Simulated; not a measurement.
A crystal relaxed with r2SCAN in a PAW code has space group P-3m1 (No. 164) and a = 2.991 Å, c = 6.846 Å.

```csv
atom,site,x,y,z
Xx,2d,0.3333,0.6667,0.2039
O,1a,0.0000,0.0000,0.0000
O,2d,0.3333,0.6667,0.6916
```

The r2SCAN gap is direct at Γ: 3.12 eV. HSE06 gives a direct gap of 4.19 eV at Γ. Meshes: r2SCAN 12×12×4, HSE06 6×6×2. r2SCAN's ε∞ is 4.0 along x and y, 3.2 along z.

Task: Which element is Xx?
A. Al
B. In
C. Ga
D. B

Result: C. Xx is Ga: Ga2O3 (A-La2O3 type). Around Ga lie 6 O at 1.87–2.22 Å; around O lie 6 Ga at 2.22 Å; around O lie 3 Ga at 1.87 Å.

These are computed values for a spin-unpolarised cell that may be hypothetical; none is a measurement.

The meshes of the hybrids are coarse, so their gaps aren't converged to the digits shown.

Timing: 8 timed runs behind this took 2.4 s to 2.5 min of wall time each (median 23 s), on 2 threads of AMD EPYC 7R13 (Zen 3), plus one NVIDIA H100 GPU for 2 of the runs. Shared hosts; development build.
